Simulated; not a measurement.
Below is a relaxed structure of GeCl₂. The cell was found from a structure generator's guess, not taken from experiment.

Theory: DFT PBE+D3(BJ), scalar-relativistic, plane waves, PAW. Cutoff 420 eV, Γ-centred mesh, Gaussian smearing, no spin polarisation.

Only a and b repeat, and vacuum parts the sheet from its images along c.

```yaml
crystal:
  periodic: [true, true, false]
  lattice:
    - [3.89156, 0.00000, 0.00000]
    - [-1.94578, 3.37019, 0.00000]
    - [0.00000, 0.00000, 41.75037]
  atoms:
    - { symbol: Ge, position: [0.00000, 0.00000, 0.20373] }
    - { symbol: Ge, position: [0.33333, 0.66667, 0.34716] }
    - { symbol: Cl, position: [0.66667, 0.33333, 0.16799] }
    - { symbol: Cl, position: [0.33333, 0.66667, 0.23936] }
    - { symbol: Cl, position: [0.66667, 0.33333, 0.38290] }
    - { symbol: Cl, position: [0.00000, 0.00000, 0.31154] }
```

Formation energies are uncorrected and refer to the elements' standard structures at the same level (Cl₂ as a molecule).

Question: What layer group does it have?

Answer: p-3m1 (No. 72). In-plane cell: a = 3.892 Å, b = 3.892 Å, γ = 120.0°, thickness 8.97 Å between the outermost nuclei. Ge at height 1.49 Å has 6 Cl at 2.69–2.70 Å; Cl at height 0.00 Å has 3 Ge at 2.70 Å; Cl at height 2.98 Å has 3 Ge at 2.69 Å.

Question: What is its formation energy per atom?

Answer: −0.867 eV/atom. Whether it is stable depends on the other phases of the system, which aren't compared here.

Question: Is it a metal?

Answer: No, the gap on the 6×6×1 mesh is 2.67 eV.

The last run used a 6×6×1 mesh for its 6-atom cell and Gaussian smearing of 0.02 eV. Kohn–Sham gaps at this level usually fall short of measured ones. A structure relaxed within its symmetry needn't be a true minimum.

Wall time of the runs with 6 atoms in the input, where recorded: PBE+D3(BJ) single point, 4.3 s; PBE+D3(BJ) cell relaxation (2 runs), 19 to 48 s each. They ran on one thread of Intel Xeon 6975P-C (Granite Rapids). Launch command: `dft run input.yaml --threads 1 --pin off --max-ram 2048MiB --backend cpu --events-out ev --progress --plain --runs-dir out`. The times give a sense of scale, and aren't a controlled comparison. The hosts were shared, and the program was a development build.
